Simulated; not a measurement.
# SrPt2: from a trial structure to a relaxed crystal

Method: DFT PBE, scalar-relativistic, plane waves, PAW. Cutoff 420 eV, Γ-centred k mesh, Gaussian smearing, no spin polarisation in the final step.

SrPt2 was placed on the sites of a reported Th2Ag cell (I4/mcm, No. 140), with Sr in place of Ag, Pt in place of Th, at a guessed volume.

```xyz
6
Lattice="-3.4168 3.4168 2.6305 3.4168 -3.4168 2.6305 3.4168 3.4168 -2.6305" Properties=species:S:1:pos:R:3 pbc="T T T"
Sr    0.0000    0.0000    3.9457
Sr    0.0000    0.0000    1.3152
Pt    4.4999    1.0831    0.0000
Pt    2.3337    1.0831    2.6305
Pt   -1.0831    2.3337    2.6305
Pt    1.0831    2.3337    0.0000
```

Cell and atoms relax at zero pressure; the relaxation can't lower the symmetry of the start. After a coarse first stage the cell is made exact in the group found at 0.06 Å.

The zero of energy is the elements' standard structures at the same level; no fitted shifts are applied.

Q: Which crystal results?

A: It keeps I4/mcm (No. 140), but not the shape of the type it started on. Conventional cell: a = 5.265 Å, c = 9.870 Å. Sr has 8 Pt at 3.13 Å and 4 Sr at 3.72 Å; around Pt lie 5 Pt at 2.69–2.73 Å and 4 Sr at 3.13 Å.

Space group I4/mcm (No. 140). a = 5.265 Å, b = 5.265 Å, c = 9.870 Å, α = 90.00°, β = 90.00°, γ = 90.00°
```
atom site symmetry x y z
  Sr    4a       422  0.5000  0.5000  0.2500
  Pt    8h m.2m  0.6804  0.1804  0.0000
```

Q: What are its volume, energy, density and gap?

A: The volume per atom is 22.80 Å³, the density is 11.60 g/cm³ and the energy over the elements is -0.71 eV/atom. The gap on the 10×10×10 mesh is 0 eV (a metal).

The final run used a 10×10×10 mesh on its 6-atom cell and 0.10 eV smearing. For metals, differences of a few meV/atom aren't resolved. Spin–orbit coupling is left out. A structure relaxed within its symmetry needn't be a true minimum.

Cost: 4 runs of about 5.6 core-minutes in all, on Arm Neoverse V2 (shared hosts).